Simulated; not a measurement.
**Trial structures of ZnCd₂SeS₂: starts and ends**

The calculation used DFT PBE, scalar-relativistic, plane waves, PAW. All cells share a 420 eV cutoff and Γ-centred k meshes spaced about 0.3 Å⁻¹ or finer (0.25 for metals, 2π included). No spin polarisation in the final relaxations.

Each guess was relaxed in cell and atoms at zero pressure, within the symmetry of its start. Temperature and zero-point effects are left out. Coordination counts S or Se atoms around Cd and Zn (for each partner element, those within 1.25 times its shortest distance or 1.15 times the sum of covalent radii, where it is the nearest in units of that sum or under 1.3).

```tsv
guess	made from	start group	V start (Å³/atom)	end group	V end (Å³/atom)	coordination at the end	gap on mesh (eV)	E over the lowest end (meV/atom)
1	a cell proposed by chemical analogy	Imm2	21.9	Imm2	25.1	Zn 4, Cd 4	1.03	0
2	a cell proposed by chemical analogy	I-4m2	21.9	I-4m2	25.1	Zn 4, Cd 4	0.94	11
3	a cell proposed by chemical analogy	Cmc2_1	21.9	Cmc2_1	25.1	Zn 4, Cd 4	1.11	0
4	a cell proposed by chemical analogy	P3m1	21.9	?	?	?	?	?
```

Guess 4 as it starts:

```
Zn Cd Se S
1.0
     3.95600    0.00000    0.00000
    -1.97800    3.42600    0.00000
     0.00000    0.00000    9.69100
Zn Cd Se S
1 2 1 2
Cartesian
  0.0000 0.0000 0.0000
  0.0000 2.2840 3.2303
  1.9780 1.1420 6.4607
  0.0000 2.2840 5.6531
  1.9780 1.1420 8.8834
  0.0000 0.0000 2.4228
```

**Question.** Predict the end of this guess and its energy over the lowest end.

**Answer.** It ends in space group P3m1 (No. 156), with a = 4.127 Å, c = 10.235 Å, 25.2 Å³/atom and a gap of 0.66 eV; its coordination is Zn 4, Cd 4. It lies 29 meV/atom over the lowest end, above guess 2 and so the highest of the set. Counting S or Se atoms around Cd and Zn, this end and the lowest (guess 1) both have Zn 4, Cd 4.

Space group P3m1 (No. 156). a = 4.127 Å, b = 4.127 Å, c = 10.235 Å, α = 90.00°, β = 90.00°, γ = 120.00°
```csv
atom,site,symmetry,x,y,z
Zn,1a,3m.,0.0000,0.0000,0.0009
Cd,1b,3m.,0.3333,0.6667,0.3185
Cd,1c,3m.,0.6667,0.3333,0.6861
Se,1b,3m.,0.3333,0.6667,0.5785
S,1c,3m.,0.6667,0.3333,0.9355
S,1a,3m.,0.0000,0.0000,0.2304
```

The zero of energy is the elements' standard structures at the same level; no fitted shifts are applied.

**Question.** Is the lowest end bound against the elements?

**Answer.** Yes: its formation energy is −0.687 eV/atom. It lies below the elements, which doesn't yet make it stable against other compounds or structures.

Kohn–Sham gaps at this level usually fall short of measured ones. The reference forms of S and Se are held partly by dispersion forces, which this level lacks. With atoms moved at random, Imm2 and Cmc2_1 came back. Without a clear test, and held by symmetry: I-4m2 and P3m1. A lower structure may well exist outside this small set. Some structure types and database cells were kept out of the candidates from the start, so a known form may be missing.

Cost: 8 of the runs behind this (PBE cell relaxation; inputs of 6 to 12 atoms) took 25 s to 7.3 min of wall time each (median 66 s), on one thread of Intel Xeon Platinum 8488C (Sapphire Rapids). Launch command: `dft run input.yaml --threads 1 --pin off --max-ram 2560MiB --backend cpu --events-out ev --progress --plain --runs-dir out`. The hosts were shared, so the times are rough. The program was a development build.
